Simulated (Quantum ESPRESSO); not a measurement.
# GaN (F-43m): modes at Γ and the response to a field, part 3 of 4

Aim: the zone-centre modes of GaN (F-43m).

Quantum ESPRESSO 7.5; DFT LDA, scalar-relativistic, plane waves, PseudoDojo norm-conserving pseudopotentials.

So far. Step 6 (Zone-centre analysis): The rule moves no optical mode by more than 0.1 cm⁻¹. Step 7 (Modes along a direction of q (1 0 0)): The field moves one mode, from 554 to 734 cm⁻¹; the others stay.

## (9) Zone-centre response, volume × 0.94

It starts from a fresh copy of the ground state of step 8.

Input file ph.in:

```
phonons
 &inputph
    prefix='x',
    outdir='./tmp',
    fildyn='s.dyn',
    tr2_ph=1.0d-18,
    epsil=.true.,
 /
0.000000000000 0.000000000000 0.000000000000
```

On the command line:

```sh
$ OMP_NUM_THREADS=1 mpirun -n 4 ph.x -nk 4 -in ph.in > ph.out
```

Log:

```text
[banners, grids, parts of the stress and lines that vanish by symmetry left out]
[banner, memory and clock lines left out]
Program PHONON v.7.5

     ./tmp/x.save/

     IMPORTANT: XC functional enforced from input :
     Exchange-correlation= PW
                           (   1   4   0   0   0   0   0)
     Any further DFT definition will be discarded
     Please, verify this is what you really want

     G-vector sticks info

     Reading collected, re-writing distributed wavefunctions in ./tmp/

     Number and degeneracy of irreps per q-point
       N         xq(1)         xq(2)         xq(3)   N irreps
       1   0.000000000   0.000000000   0.000000000       2
        3   3

     Calculation of q =    0.0000000   0.0000000   0.0000000

     phonons

     bravais-lattice index     =            0
     lattice parameter (alat)  =       5.8286  a.u.
     unit-cell volume          =     140.0140 (a.u.)^3
     number of atoms/cell      =            2
     number of atomic types    =            2
     kinetic-energy cut-off    =      92.0000  Ry
     charge density cut-off    =     368.0000  Ry
     convergence threshold     =      1.0E-18
     beta                      =       0.7000
     number of iterations used =            4
     Exchange-correlation= PW
                           (   1   4   0   0   0   0   0)

     celldm(1)=    5.82857  celldm(2)=    0.00000  celldm(3)=    0.00000
     celldm(4)=    0.00000  celldm(5)=    0.00000  celldm(6)=    0.00000

     crystal axes: (cart. coord. in units of alat)
               a(1) = ( -0.7071  0.0000  0.7071 )
               a(2) = (  0.0000  0.7071  0.7071 )
               a(3) = ( -0.7071  0.7071  0.0000 )

     reciprocal axes: (cart. coord. in units 2 pi/alat)
               b(1) = ( -0.7071 -0.7071  0.7071 )
               b(2) = (  0.7071  0.7071  0.7071 )
               b(3) = ( -0.7071  0.7071 -0.7071 )

     Atoms inside the unit cell:

     Cartesian axes

     site n.  atom      mass           positions (alat units)
        1  Ga     69.7230   tau(    1) = (    0.00000    0.00000    0.00000  )
        2  N      14.0070   tau(    2) = (   -1.06066    1.06066    1.06066  )

     Computing dynamical matrix for
                    q = (   0.0000000   0.0000000   0.0000000 )

     25 Sym.Ops. (with q -> -q+G )

     G cutoff =  316.6740  (  16625 G-vectors)     FFT grid: ( 36, 36, 36)
     number of k points=    72
                       cart. coord. in units 2pi/alat
        k(    1) = (   0.0000000   0.0000000   0.0000000), wk =   0.0011574
        k(    2) = (  -0.0589256   0.0589256  -0.0589256), wk =   0.0092593
        k(    3) = (  -0.1178511   0.1178511  -0.1178511), wk =   0.0092593
        [... further k-points left out ...]

     PseudoPot. # 1 for Ga read from file:
     ./pseudo/Ga.upf
     Pseudo is Norm-conserving + core correction, Zval = 13.0
     Using radial grid of 1858 points,  6 beta functions with:
                l(1) =   0
                l(2) =   0
                l(3) =   1
                l(4) =   1
                l(5) =   2
                l(6) =   2

     PseudoPot. # 2 for N  read from file:
     ./pseudo/N.upf
     Pseudo is Norm-conserving + core correction, Zval =  5.0
     Using radial grid of 1058 points,  4 beta functions with:
                l(1) =   0
                l(2) =   0
                l(3) =   1
                l(4) =   1

     Mode symmetry, T_d (-43m)  point group:

     Electric field:
     Dielectric constant
     Born effective charges as d Force / d E

     Atomic displacements:
     There are    2 irreducible representations

     Representation     1      3 modes -  To be done

     Representation     2      3 modes -  To be done

     Alpha used in Ewald sum =   2.8000

     Electric Fields Calculation

      iter #   1   av.it.:   8.6
      thresh= 1.000E-02 alpha_mix =  0.700 |ddv_scf|^2 =  5.311E-08

      iter #   2   av.it.:  16.3
      thresh= 2.305E-05 alpha_mix =  0.700 |ddv_scf|^2 =  3.427E-09

      iter #   3   av.it.:  16.2
      thresh= 5.854E-06 alpha_mix =  0.700 |ddv_scf|^2 =  1.799E-10

      iter #   4   av.it.:  16.2
      thresh= 1.341E-06 alpha_mix =  0.700 |ddv_scf|^2 =  2.053E-12

      iter #   5   av.it.:  15.4
      thresh= 1.433E-07 alpha_mix =  0.700 |ddv_scf|^2 =  7.470E-14

      iter #   6   av.it.:  15.1
      thresh= 2.733E-08 alpha_mix =  0.700 |ddv_scf|^2 =  5.653E-16

      iter #   7   av.it.:  15.8
      thresh= 2.378E-09 alpha_mix =  0.700 |ddv_scf|^2 =  1.680E-17

      iter #   8   av.it.:  16.2
      thresh= 4.099E-10 alpha_mix =  0.700 |ddv_scf|^2 =  5.745E-20

     End of electric fields calculation

          Dielectric constant in cartesian axis

          (       5.474077861       0.000000000       0.000000000 )
          (       0.000000000       5.474077861      -0.000000000 )
          (       0.000000000      -0.000000000       5.474077861 )

          Effective charges (d Force / dE) in cartesian axis without acoustic sum rule applied (asr)

           atom    1  Ga    Mean Z*:        2.61474
      Ex  (        2.61474       -0.00000       -0.00000 )
      Ey  (        0.00000        2.61474        0.00000 )
      Ez  (       -0.00000        0.00000        2.61474 )
           atom    2  N     Mean Z*:       -2.61492
      Ex  (       -2.61492        0.00000        0.00000 )
      Ey  (        0.00000       -2.61492       -0.00000 )
      Ez  (        0.00000       -0.00000       -2.61492 )

          Effective charges Sum: Mean:       -0.00017
             -0.00017        0.00000       -0.00000
             -0.00000       -0.00017        0.00000
              0.00000        0.00000       -0.00017

          Effective charges (d Force / dE) in cartesian axis with asr applied:
           atom    1  Ga    Mean Z*:        2.61483
      E*x (        2.61483       -0.00000       -0.00000 )
      E*y (        0.00000        2.61483        0.00000 )
      E*z (       -0.00000        0.00000        2.61483 )
           atom    2  N     Mean Z*:       -2.61483
      E*x (       -2.61483        0.00000        0.00000 )
      E*y (       -0.00000       -2.61483       -0.00000 )
      E*z (        0.00000       -0.00000       -2.61483 )

     Representation #   1 modes #   1   2   3

     Self-consistent Calculation

      iter #   1   av.it.:   8.9
      thresh= 1.000E-02 alpha_mix =  0.700 |ddv_scf|^2 =  5.550E-07

      iter #   2   av.it.:  15.7
      thresh= 7.450E-05 alpha_mix =  0.700 |ddv_scf|^2 =  1.043E-08

      iter #   3   av.it.:  16.4
      thresh= 1.021E-05 alpha_mix =  0.700 |ddv_scf|^2 =  3.179E-10

      iter #   4   av.it.:  16.1
      thresh= 1.783E-06 alpha_mix =  0.700 |ddv_scf|^2 =  1.598E-11

      iter #   5   av.it.:  15.9
      thresh= 3.997E-07 alpha_mix =  0.700 |ddv_scf|^2 =  1.291E-13

      iter #   6   av.it.:  15.7
      thresh= 3.593E-08 alpha_mix =  0.700 |ddv_scf|^2 =  5.273E-16

[...]
End of self-consistent calculation

     Convergence has been achieved

     Representation #   2 modes #   4   5   6

     Self-consistent Calculation

[...]
iter #   2   av.it.:  16.8
      thresh= 2.642E-04 alpha_mix =  0.700 |ddv_scf|^2 =  9.204E-07

      iter #   3   av.it.:  16.2
      thresh= 9.594E-05 alpha_mix =  0.700 |ddv_scf|^2 =  3.167E-09

      iter #   4   av.it.:  16.3
      thresh= 5.627E-06 alpha_mix =  0.700 |ddv_scf|^2 =  1.854E-11

      iter #   5   av.it.:  15.9
      thresh= 4.306E-07 alpha_mix =  0.700 |ddv_scf|^2 =  6.027E-14

      iter #   6   av.it.:  15.9
      thresh= 2.455E-08 alpha_mix =  0.700 |ddv_scf|^2 =  1.010E-15

      iter #   7   av.it.:  15.8
      thresh= 3.178E-09 alpha_mix =  0.700 |ddv_scf|^2 =  7.769E-18

      iter #   8   av.it.:  15.8
      thresh= 2.787E-10 alpha_mix =  0.700 |ddv_scf|^2 =  1.117E-19

     End of self-consistent calculation

     Convergence has been achieved

     Number of q in the star =    1
     List of q in the star:
          1   0.000000000   0.000000000   0.000000000

          Dielectric constant in cartesian axis

          (       5.474077861       0.000000000       0.000000000 )
          (       0.000000000       5.474077861      -0.000000000 )
          (       0.000000000      -0.000000000       5.474077861 )

          Effective charges (d Force / dE) in cartesian axis without acoustic sum rule applied (asr)

           atom    1  Ga    Mean Z*:        2.61474
      Ex  (        2.61474       -0.00000       -0.00000 )
      Ey  (        0.00000        2.61474        0.00000 )
      Ez  (       -0.00000        0.00000        2.61474 )
           atom    2  N     Mean Z*:       -2.61492
      Ex  (       -2.61492        0.00000        0.00000 )
      Ey  (        0.00000       -2.61492       -0.00000 )
      Ez  (        0.00000       -0.00000       -2.61492 )

          Effective charges Sum: Mean:       -0.00017
             -0.00017        0.00000       -0.00000
             -0.00000       -0.00017        0.00000
              0.00000        0.00000       -0.00017

          Effective charges (d Force / dE) in cartesian axis with asr applied:
           atom    1  Ga    Mean Z*:        2.61483
      E*x (        2.61483       -0.00000       -0.00000 )
      E*y (        0.00000        2.61483        0.00000 )
      E*z (       -0.00000        0.00000        2.61483 )
           atom    2  N     Mean Z*:       -2.61483
      E*x (       -2.61483        0.00000        0.00000 )
      E*y (       -0.00000       -2.61483       -0.00000 )
      E*z (        0.00000       -0.00000       -2.61483 )

     Diagonalizing the dynamical matrix

     q = (    0.000000000   0.000000000   0.000000000 )

 **************************************************************************
     freq (    1) =      -0.067340 [THz] =      -2.246236 [cm-1]
     freq (    2) =      -0.067340 [THz] =      -2.246236 [cm-1]
     freq (    3) =      -0.067340 [THz] =      -2.246236 [cm-1]
     freq (    4) =      18.202829 [THz] =     607.181012 [cm-1]
     freq (    5) =      18.202829 [THz] =     607.181012 [cm-1]
     freq (    6) =      18.202829 [THz] =     607.181012 [cm-1]
 **************************************************************************

     Mode symmetry, T_d (-43m)  point group:

     freq (   1-   3) =         -2.2  [cm-1]   --> T_2  G_15 P_4   I+R
     freq (   4-   6) =        607.2  [cm-1]   --> T_2  G_15 P_4   I+R
```

The job ended after 2.2 min (4 MPI ranks of Intel Xeon Platinum 8375C at 2.90GHz (Ice Lake), shared host).

Numbers from this step:

* miss of the charge sum rule: 1.80e-4 e
* largest acoustic frequency at the zone centre before the sum rule: -2.25 cm⁻¹
* highest optical zone-centre mode (no LO-TO term): 607.2 cm⁻¹
* lowest optical zone-centre mode: 607.2 cm⁻¹
* mean high-frequency dielectric constant: 5.474
* largest Born charge in size (third of the trace): 2.615 e

Born charge (rows field, columns displacement), before the sum rule (e), principal values of the symmetric part by kind of site:

| atom | atoms with these values | low | middle | high | mean |
| --- | --- | --- | --- | --- | --- |
| Ga1 | 1 | 2.61 | 2.61 | 2.61 | 2.61 |
| N2 | 1 | -2.61 | -2.61 | -2.61 | -2.61 |

In full for Ga1:

```
2.61 0.00 0.00
0.00 2.61 0.00
0.00 0.00 2.61
```

High-frequency dielectric tensor:

```
5.47 0.00 0.00
0.00 5.47 0.00
0.00 0.00 5.47
```

The highest optical mode without the LO-TO term lies at 607.2 cm⁻¹.

## (10) Self-consistent run for the response, volume × 0.97

Input file scf.in:

```
 &control
    calculation='scf',
    prefix='x',
    outdir='./tmp',
    pseudo_dir='./pseudo',
    tprnfor=.true.,
    tstress=.true.,
 /
 &system
    ibrav=0,
    nat=2,
    ntyp=2,
    ecutwfc=92.0,
    occupations='fixed',
    nbnd=11,
 /
 &electrons
    conv_thr=1.0d-12,
    mixing_beta=0.7,
    electron_maxstep=100,
 /
ATOMIC_SPECIES
 Ga     69.7230  Ga.upf
 N      14.0070  N.upf
CELL_PARAMETERS angstrom
    -2.203922074    0.000000000    2.203922074
     0.000000000    2.203922074    2.203922074
    -2.203922074    2.203922074    0.000000000
ATOMIC_POSITIONS crystal
 Ga     0.000000000   0.000000000   0.000000000
 N      0.750000000   0.750000000   0.750000000
K_POINTS automatic
 12 12 12 0 0 0
```

On the command line:

```sh
$ OMP_NUM_THREADS=1 mpirun -n 4 pw.x -nk 4 -in scf.in > scf.out
```

Log:

```text
[banners, grids, parts of the stress and lines that vanish by symmetry left out]
[banner, memory and clock lines left out]
Program PWSCF v.7.5

[...]
kinetic-energy cutoff     =      92.0000  Ry
     charge density cutoff     =     368.0000  Ry
     scf convergence threshold =      1.0E-12
[...]
Exchange-correlation= SLA  PW   NOGX NOGC
                           (   1   4   0   0   0   0   0)
[...]
24 Sym. Ops. (no inversion) found
[...]
number of k points=    72
[...]
End of self-consistent calculation
[...]
highest occupied, lowest unoccupied level (ev):    11.3352   13.5476
!    total energy              =    -173.54849425 Ry
[...]
convergence has been achieved in  16 iterations
[...]
atom    1 type  1   force =     0.00000000    0.00000000   -0.00000000
     atom    2 type  2   force =    -0.00000000   -0.00000000    0.00000000
     Total force =     0.000000     Total SCF correction =     0.000000
[...]
total   stress  (Ry/bohr**3)                   (kbar)     P=       66.34
[...]
XML data file, charge density, pseudopotentials, collected wavefunctions
```

Run time: 12 s. Hardware: 4 MPI ranks; 47 s of CPU time.

Numbers from this step:

| Item | Value |
| --- | --- |
| volume per atom | 10.71 Å³ |
| pressure | 6.634 GPa |
| gap on the k-mesh | 2.212 eV |

## (11) Linear response at Γ, volume × 0.97

It starts from a fresh copy of the ground state of step 10.

ph.in is that of step 9.

On the command line:

```sh
$ OMP_NUM_THREADS=1 mpirun -n 4 ph.x -nk 4 -in ph.in > ph.out
```

Log:

```text
[banners, grids, parts of the stress and lines that vanish by symmetry left out]
[banner, memory and clock lines left out]
Program PHONON v.7.5

[...]
Exchange-correlation= PW
                           (   1   4   0   0   0   0   0)
[...]
kinetic-energy cut-off    =      92.0000  Ry
     charge density cut-off    =     368.0000  Ry
     convergence threshold     =      1.0E-18
[...]
Exchange-correlation= PW
                           (   1   4   0   0   0   0   0)
[...]
q = (   0.0000000   0.0000000   0.0000000 )
     25 Sym.Ops. (with q -> -q+G )
     G cutoff =  323.3764  (  17153 G-vectors)     FFT grid: ( 36, 36, 36)
     number of k points=    72
[...]
Mode symmetry, T_d (-43m)  point group:
[...]
Dielectric constant
[...]
End of electric fields calculation
          Dielectric constant in cartesian axis
          (       5.610644555      -0.000000000      -0.000000000 )
[...]
Ey  (       -0.00000        2.63023       -0.00000 )
      Ez  (        0.00000       -0.00000        2.63023 )
           atom    2  N     Mean Z*:       -2.63054
      Ex  (       -2.63054       -0.00000        0.00000 )
      Ey  (        0.00000       -2.63054       -0.00000 )
      Ez  (        0.00000       -0.00000       -2.63054 )
          Effective charges Sum: Mean:       -0.00032
[...]
Effective charges (d Force / dE) in cartesian axis with asr applied:
           atom    1  Ga    Mean Z*:        2.63039
[...]
atom    2  N     Mean Z*:       -2.63039
[...]
q = (    0.000000000   0.000000000   0.000000000 )
[...]
freq (    1) =      -0.031592 [THz] =      -1.053797 [cm-1]
     freq (    2) =      -0.031592 [THz] =      -1.053797 [cm-1]
     freq (    3) =      -0.031592 [THz] =      -1.053797 [cm-1]
     freq (    4) =      17.379080 [THz] =     579.703701 [cm-1]
     freq (    5) =      17.379080 [THz] =     579.703701 [cm-1]
     freq (    6) =      17.379080 [THz] =     579.703701 [cm-1]
[...]
Mode symmetry, T_d (-43m)  point group:
     freq (   1-   3) =         -1.1  [cm-1]   --> T_2  G_15 P_4   I+R
     freq (   4-   6) =        579.7  [cm-1]   --> T_2  G_15 P_4   I+R
```

It took 3.1 min on 4 MPI ranks.

Numbers from this step:

- miss of the charge sum rule: 3.10e-4 e
- largest acoustic frequency at the zone centre before the sum rule: -1.05 cm⁻¹
- highest optical zone-centre mode (no LO-TO term): 579.7 cm⁻¹
- lowest optical zone-centre mode: 579.7 cm⁻¹
- mean high-frequency dielectric constant: 5.611
- largest Born charge in size (third of the trace): 2.631 e

Born charge (rows field, columns displacement), before the sum rule (e), principal values of the symmetric part by kind of site:

| atom | atoms with these values | low | middle | high | mean |
| --- | --- | --- | --- | --- | --- |
| Ga1 | 1 | 2.63 | 2.63 | 2.63 | 2.63 |
| N2 | 1 | -2.63 | -2.63 | -2.63 | -2.63 |

In full for Ga1:

```
2.63 0.00 0.00
0.00 2.63 0.00
0.00 0.00 2.63
```

The highest optical mode without the LO-TO term lies at 579.7 cm⁻¹, -27.5 from the run before.

## (12) Self-consistent run for the response, volume × 1.03

scf.in: that of step 10 with these lines changed.

```diff
@@ -25,5 +25,5 @@
 CELL_PARAMETERS angstrom
-    -2.203922074    0.000000000    2.203922074
-     0.000000000    2.203922074    2.203922074
-    -2.203922074    2.203922074    0.000000000
+    -2.248457751    0.000000000    2.248457751
+     0.000000000    2.248457751    2.248457751
+    -2.248457751    2.248457751    0.000000000
 ATOMIC_POSITIONS crystal
```

On the command line:

```sh
$ OMP_NUM_THREADS=1 mpirun -n 4 pw.x -nk 4 -in scf.in > scf.out
```

Log:

```text
[banners, grids, parts of the stress and lines that vanish by symmetry left out]
[banner, memory and clock lines left out]
Program PWSCF v.7.5

[...]
kinetic-energy cutoff     =      92.0000  Ry
     charge density cutoff     =     368.0000  Ry
     scf convergence threshold =      1.0E-12
[...]
Exchange-correlation= SLA  PW   NOGX NOGC
                           (   1   4   0   0   0   0   0)
[...]
24 Sym. Ops. (no inversion) found
[...]
number of k points=    72
[...]
End of self-consistent calculation
[...]
highest occupied, lowest unoccupied level (ev):    10.3301   12.1444
!    total energy              =    -173.54861899 Ry
[...]
convergence has been achieved in  14 iterations
[...]
atom    1 type  1   force =     0.00000000   -0.00000000    0.00000000
     atom    2 type  2   force =    -0.00000000    0.00000000   -0.00000000
     Total force =     0.000000     Total SCF correction =     0.000000
[...]
total   stress  (Ry/bohr**3)                   (kbar)     P=      -55.89
[...]
XML data file, charge density, pseudopotentials, collected wavefunctions
```

The job ended after 15 s (4 MPI ranks).

Numbers from this step:

* volume per atom: 11.37 Å³
* pressure: -5.589 GPa
* gap on the k-mesh: 1.814 eV

## (13) Zone-centre response, volume × 1.03

It starts from a fresh copy of the ground state of step 12.

ph.in is that of step 11.

On the command line:

```sh
$ OMP_NUM_THREADS=1 mpirun -n 4 ph.x -nk 4 -in ph.in > ph.out
```

Log:

```text
[banners, grids, parts of the stress and lines that vanish by symmetry left out]
[banner, memory and clock lines left out]
Program PHONON v.7.5

[...]
Exchange-correlation= PW
                           (   1   4   0   0   0   0   0)
[...]
kinetic-energy cut-off    =      92.0000  Ry
     charge density cut-off    =     368.0000  Ry
     convergence threshold     =      1.0E-18
[...]
Exchange-correlation= PW
                           (   1   4   0   0   0   0   0)
[...]
q = (   0.0000000   0.0000000   0.0000000 )
     25 Sym.Ops. (with q -> -q+G )
     G cutoff =  336.5777  (  18197 G-vectors)     FFT grid: ( 40, 40, 40)
     number of k points=    72
[...]
Mode symmetry, T_d (-43m)  point group:
[...]
Dielectric constant
[...]
End of electric fields calculation
          Dielectric constant in cartesian axis
          (       5.937902595      -0.000000000      -0.000000000 )
[...]
Ey  (        0.00000        2.65994       -0.00000 )
      Ez  (        0.00000       -0.00000        2.65994 )
           atom    2  N     Mean Z*:       -2.66075
      Ex  (       -2.66075       -0.00000       -0.00000 )
      Ey  (       -0.00000       -2.66075       -0.00000 )
      Ez  (       -0.00000       -0.00000       -2.66075 )
          Effective charges Sum: Mean:       -0.00081
[...]
Effective charges (d Force / dE) in cartesian axis with asr applied:
           atom    1  Ga    Mean Z*:        2.66035
[...]
atom    2  N     Mean Z*:       -2.66035
[...]
q = (    0.000000000   0.000000000   0.000000000 )
[...]
freq (    1) =       0.057881 [THz] =       1.930686 [cm-1]
     freq (    2) =       0.057881 [THz] =       1.930686 [cm-1]
     freq (    3) =       0.057881 [THz] =       1.930686 [cm-1]
     freq (    4) =      15.879707 [THz] =     529.690007 [cm-1]
     freq (    5) =      15.879707 [THz] =     529.690007 [cm-1]
     freq (    6) =      15.879707 [THz] =     529.690007 [cm-1]
[...]
Mode symmetry, T_d (-43m)  point group:
     freq (   1-   3) =          1.9  [cm-1]   --> T_2  G_15 P_4   I+R
     freq (   4-   6) =        529.7  [cm-1]   --> T_2  G_15 P_4   I+R
```

Wall time 4.6 min (4 MPI ranks).

This step gave:

```yaml
miss_of_the_charge_sum_rule: 8.10e-4 e
largest_acoustic_frequency_at_the_zone_centre_before_the_sum_rule: 1.93 cm⁻¹
highest_optical_zone_centre_mode_no_lo_to_term: 529.7 cm⁻¹
lowest_optical_zone_centre_mode: 529.7 cm⁻¹
mean_high_frequency_dielectric_constant: 5.938
largest_born_charge_in_size_third_of_the_trace: 2.661 e
```

Born charge (rows field, columns displacement), before the sum rule (e), principal values of the symmetric part by kind of site:

| atom | atoms with these values | low | middle | high | mean |
| --- | --- | --- | --- | --- | --- |
| Ga1 | 1 | 2.66 | 2.66 | 2.66 | 2.66 |
| N2 | 1 | -2.66 | -2.66 | -2.66 | -2.66 |

In full for Ga1:

```
2.66 0.00 0.00
0.00 2.66 0.00
0.00 0.00 2.66
```

The highest optical mode without the LO-TO term lies at 529.7 cm⁻¹, -50.0 from the run before.

(Continued in part 4 of 4.)

[Host names and launcher messages were left out of these logs when they were recorded.]

[Logs are printed without paths, hosts, clocks, repeated set-up lines and the standing remarks that a program may print on its own settings, such as how far it seeks lower states.]

[Hosts, paths, dates, database ids (printed as entryN), source tags and the programs' standing remarks are cut or masked in the printed files.]
